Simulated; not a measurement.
Set up this calculation, as the native input.

* Task: phonons
* Functional: PBEsol
* Potentials or basis: all-electron PAW datasets made for the crystal
* Cutoff: 290 eV (chosen from the basis error)
* k mesh: 8 × 8 × 8
* Occupations: fermi-dirac, width 0.05 eV
* Spin: no spin polarisation
* Phonons: method dfpt

Crystal: HgS.

```
CELL_PARAMETERS angstrom
3.84237 0.00000 0.00000
-1.92118 3.32759 0.00000
0.00000 0.00000 3.49178
ATOMIC_POSITIONS crystal
Hg 0.00000 0.00000 0.00000
S 0.33333 0.66667 0.50000
```

The cell was built by a generator and needn't be a form met in nature.

These files were run (other wordings do the same):

input.yaml

```yaml
crystal:
  lattice:
    - [3.84237, 0.0, 0.0]
    - [-1.92118, 3.32759, 0.0]
    - [0.0, 0.0, 3.49178]
  atoms:
    - { symbol: Hg, position: [0.0, 0.0, 0.0] }
    - { symbol: S, position: [0.33333, 0.66667, 0.5] }
kpoints:
  mp_grid: { grid: [8, 8, 8] }
scf:
  occupations: { method: fermi_dirac, width: 0.05 }
hamiltonian:
  xc: pbesol
  pseudopotentials: { kind: all_electron, datasets: crystal }
output: {}
phonons:
  method: dfpt
```

Potentials or basis: all-electron PAW datasets made for the crystal.

Command:

```bash
$ dft run input.yaml --threads 1 --pin off --max-ram 3072MiB --backend cpu --events-out ev --progress --plain --runs-dir out
```

It gave:

```json
{
 "Band gap on the k mesh": "none (metal or under the smearing width)",
 "Highest phonon frequency at Γ": "77 cm⁻¹",
 "Most unstable mode": "29i cm⁻¹"
}
```

Caveat: a metal's response needs a denser mesh; some modes are imaginary; the program warned that the printed levels may be off, so bands, gaps and densities of states are rough.

Wall time 10 min on 1 thread of AMD EPYC (Zen 3) (shared host), peak memory 0.95 GiB.
